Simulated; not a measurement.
## Ge started on a Cs site next to Cs started on a Sn site in cubic perovskite CsSnBr3, 40 atoms, charge 0

All numbers come from an electronic-structure code (PAW, plane waves, no spin–orbit coupling) at the single k point (¼, ¼, ¼) without its symmetry partners. The atoms were relaxed with PBEsol in a fixed cell; other functionals are single points on those atoms unless said otherwise. The valence top and gap of the host come from its small cell on a dense mesh, with the band extrema sought between the mesh points, lined up by the mean potential, PBEsol gap 0.17 eV, HSE06 gap 0.65 eV.

Relaxed structure:

```xyz
40
Lattice="11.5000 0.0000 0.0000 0.0000 11.5000 0.0000 0.0000 0.0000 11.5000" Properties=species:S:1:pos:R:3 pbc="T T T"
Cs   11.2833    0.0996   11.0790
Cs   11.4372   11.3434    5.7633
Cs   11.3304    6.0835   11.1158
Cs   11.2022    6.2423    5.9903
Cs    5.4356   11.2354   11.2960
Cs    5.6908   11.1380    6.0591
Cs    6.1122    5.8930    0.1094
Cs    2.7858    3.0796    2.7288
Ge    6.1010    4.3525    4.5932
Sn    2.7700    2.9612    8.5839
Sn    2.9680    8.6726    2.8578
Sn    2.7983    8.6105    8.6097
Sn    9.1114    2.8121    3.0399
Sn    8.4535    2.9178    8.7039
Sn    8.6880    8.6657    2.9122
Sn    8.4942    8.6807    8.6436
Br    1.7765    3.0924   11.1169
Br    4.2912    2.9684    5.8184
Br    3.0000    8.1996   11.4907
Br    2.6898    8.9497    5.7376
Br    9.0625    3.1394   11.4223
Br    8.1005    2.3792    5.6399
Br    8.5723    8.5947    0.0197
Br    8.6698    8.9237    5.7666
Br   11.4852    3.1585    4.4105
Br   11.1425    2.6143    8.1542
Br   11.4874    8.0647    2.8318
Br   11.3947    8.8394    8.6744
Br    6.1322    2.8003    2.5384
Br    5.3584    2.9993    9.6364
Br    5.7344    9.4722    2.8531
Br    5.6560    8.5233    8.6838
Br    2.2535   11.2519    2.3574
Br    2.8480    0.0216    8.7317
Br    4.4437    5.9665    3.4413
Br    2.4242    5.7924    8.3612
Br    9.3712   11.4383    2.7190
Br    8.2297    0.0530    8.8896
Br    8.4866    5.6851    3.1510
Br    8.6172    5.8188    8.5652
```

Chemical potentials μ are those of reference phases of the elements at zero temperature by the same functional (the usual solids, diamond for C, grey Sn, and the molecules H2, N2, O2, F2, Cl2, Br2 and S8).

```tsv
functional	E(defect) − E(host) − Σ nμ + q·E_VBM (eV)	monopole (eV)	alignment (eV)	formation energy at E_F = VBM (eV)	moment (μB)	wall time, shared host
PBEsol	1.79	0.00	0.00	1.79	0 (no spin)	4.9 min on 7 threads of Neoverse-V2 (relaxation)
HSE06	2.04	0.00	0.00	2.04	0 (no spin)	3.8 min on 7 threads of Neoverse-V2
```

All elements are taken at their own reference at once; growth conditions shift these energies, within the limits that competing phases set.

The ideal cubic host may itself distort, and that gain is in these energies.

One k point and a cell of this size can leave errors of several tenths of an eV in such numbers.
